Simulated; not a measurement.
Level of theory: DFT PBE, scalar-relativistic, plane waves, PAW. Each cell gets a short relaxation within its symmetry: 420 eV, a coarse mesh through Γ, smearing of 0.2 eV, at most 16 steps to 0.08 eV/Å and 0.8 GPa. No spin polarisation. Energies are free energies per atom, good to about 0.1 eV/atom between metallic cells, end volumes are rough, and groups of ends are read at 0.1 Å.

Two trial cells of Sn3S5, not yet relaxed:

A.

```
Sn S
1.0
     3.41984    1.97444    5.35319
    -3.41984    1.97444    5.35319
     0.00000   -3.94889    5.35319
Sn S
3 5
Direct
  0.00000 0.00000 0.50000
  0.50000 0.00000 0.00000
  0.00000 0.50000 0.00000
  0.50000 0.50000 0.00000
  0.00000 0.50000 0.50000
  0.50000 0.00000 0.50000
  0.50000 0.50000 0.50000
  0.00000 0.00000 0.00000
```

B.

```
Sn S
1.0
     3.79598    2.19161    4.10111
    -3.79598    2.19161    4.10111
     0.00000   -4.38323    4.10111
Sn S
3 5
Direct
  0.50000 0.50000 0.00000
  0.00000 0.50000 0.50000
  0.50000 0.00000 0.50000
  0.00000 0.00000 0.50000
  0.50000 0.00000 0.00000
  0.00000 0.50000 0.00000
  0.00000 0.00000 0.00000
  0.50000 0.50000 0.50000
```

Problem. Compare their energies before and after the relaxation.

Solution. As given, B is lower by 0.53 eV/atom. Relaxed, both fall into the same structure. A goes from R-3m at 27.1 Å³/atom to R-3m at 22.9 Å³/atom and gains 0.70 eV/atom. B goes from R-3m at 25.6 Å³/atom to R-3m at 23.1 Å³/atom and gains 0.17 eV/atom. The closest pair in A goes from Sn–S and S–S at 3.33 Å to Sn–S and S–S at 2.84 Å. The closest pair in B goes from Sn–S and S–S at 3.00 Å to Sn–S and S–S at 2.85 Å. At the end, in A: Sn is surrounded by 6 S at 2.84 Å; S on a site of symmetry 2/m has 2 S at 2.84 Å and 4 Sn at 2.84 Å; S on a site of symmetry -3m is surrounded by 6 S at 2.84 Å; 1 more site not described.

Of two of the runs behind this (PBE cell relaxation; inputs of 8 atoms), the shorter took 22 s of wall time and the longer 43 s, on one thread of Intel Xeon Platinum 8259CL (Skylake/Cascade Lake). Launch command: `dft run input.yaml --threads 1 --pin off --max-ram 2560MiB --backend cpu --events-out ev --progress --plain --runs-dir out`. The hosts were shared with other jobs. The program was a development build.
